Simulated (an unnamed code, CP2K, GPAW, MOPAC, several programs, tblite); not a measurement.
# In3GaP4 (ordering on zincblende) from semi-empirical methods to plane-wave DFT

In3GaP4, ordered on the zincblende lattice (P-43m) with 8 atoms a cell, relaxed with r2SCAN in the unnamed code, was computed with several methods. It is cubic, P-43m (No. 215); conventional cell a = 5.792 Å, 24.29 Å³ an atom. Ga is surrounded by 4 P at 2.40 Å; P is surrounded by 1 Ga at 2.40 Å and 3 In at 2.55 Å; In is surrounded by 4 P at 2.55 Å. Spin-unpolarised throughout. Whether this structure exists isn't addressed.

```cif
data_structure
_symmetry_space_group_name_H-M 'P-43m'
_symmetry_Int_Tables_number 215
_cell_length_a 5.7924
_cell_length_b 5.7924
_cell_length_c 5.7924
_cell_angle_alpha 90.000
_cell_angle_beta 90.000
_cell_angle_gamma 90.000
_cell_volume 194.34
loop_
_atom_site_label
_atom_site_type_symbol
_atom_site_symmetry_multiplicity
_atom_site_Wyckoff_symbol
_atom_site_fract_x
_atom_site_fract_y
_atom_site_fract_z
_atom_site_occupancy
Ga1 Ga 1 a 0.00000 0.00000 0.00000 1
P1 P 4 e 0.23886 0.23886 0.23886 1
In1 In 3 c 0.50000 0.50000 0.00000 1
```

Gaps and times are for a single point on this cell; volume and bulk modulus come from each method's own relaxation or energy curve at fixed shape, which is too stiff where a cell has free coordinates or axes. Times are rough, from shared hosts (Arm Neoverse V1), and each method has its own mesh and cell size. A double dagger marks a value from a curve with shape and coordinates held. PM7 (MOPAC) and PM6 (MOPAC): levels, charges or heat of formation failed a check of plausibility, so no values are given. PM6 (MOPAC), PM7 (MOPAC), GFN2-xTB (tblite) treat a cluster of cells at its zone centre, which samples few k points: where these miss a band edge, the gap comes out too large for that reason alone. Gaps from k meshes are read at a limited set of points (mesh, symmetry points, PBE's band edges), so each method's own least gap may be somewhat smaller. xTB and the PM methods were fitted mostly to molecules, and can miss a solid's gap by electronvolts. Minimal bases can be far off for gaps. GLLB-SC's gap includes the derivative discontinuity. d marks a direct gap, i an indirect one (no mark: not told apart), a dash a value that wasn't computed or didn't pass its checks.

```json
{"method": "light PBE (260 eV, its own mesh)", "kind": "light plane-wave", "gap (eV)": "0.81 d", "own volume (Å³/atom)": "–", "bulk modulus (GPa)": "–", "atoms computed": "8", "processor time": "4 s"}
{"method": "PM7 (MOPAC)", "kind": "semi-empirical", "gap (eV)": "–", "own volume (Å³/atom)": "–", "bulk modulus (GPa)": "–", "atoms computed": "64", "processor time": "–"}
{"method": "GFN2-xTB (tblite)", "kind": "tight binding", "gap (eV)": "0.54", "own volume (Å³/atom)": "–", "bulk modulus (GPa)": "–", "atoms computed": "64", "processor time": "–"}
{"method": "PM6 (MOPAC)", "kind": "semi-empirical", "gap (eV)": "–", "own volume (Å³/atom)": "–", "bulk modulus (GPa)": "–", "atoms computed": "64", "processor time": "–"}
{"method": "PBE", "kind": "semilocal", "gap (eV)": "0.78 d", "own volume (Å³/atom)": "24.95", "bulk modulus (GPa)": "63‡", "atoms computed": "8", "processor time": "13 s"}
{"method": "PBE/SZV (CP2K)", "kind": "small basis", "gap (eV)": "1.07 d", "own volume (Å³/atom)": "26.28‡", "bulk modulus (GPa)": "60‡", "atoms computed": "8", "processor time": "–"}
{"method": "r2SCAN", "kind": "semilocal", "gap (eV)": "1.22 d", "own volume (Å³/atom)": "24.29", "bulk modulus (GPa)": "73‡", "atoms computed": "8", "processor time": "27 s"}
{"method": "GLLB-SC (GPAW)", "kind": "model potential", "gap (eV)": "1.61", "own volume (Å³/atom)": "–", "bulk modulus (GPa)": "–", "atoms computed": "8", "processor time": "–"}
{"method": "PBE/DZVP (CP2K)", "kind": "small basis", "gap (eV)": "0.74 d", "own volume (Å³/atom)": "25.21‡", "bulk modulus (GPa)": "60‡", "atoms computed": "8", "processor time": "–"}
```

Against r2SCAN (1.22 eV) the nearest gap at the points sampled is that of PBE/SZV (CP2K) (-0.15 eV) and the farthest that of GFN2-xTB (tblite) (-0.68 eV). r2SCAN is only a yardstick of convenience: semilocal gaps usually lie below measured ones, which GLLB-SC and hybrids aim to mend.

Volumes against r2SCAN's: PBE +2.7 %.

Runs without a result: GFN1-xTB (tblite) (single point).

The runs are scalar-relativistic, without spin-orbit coupling.
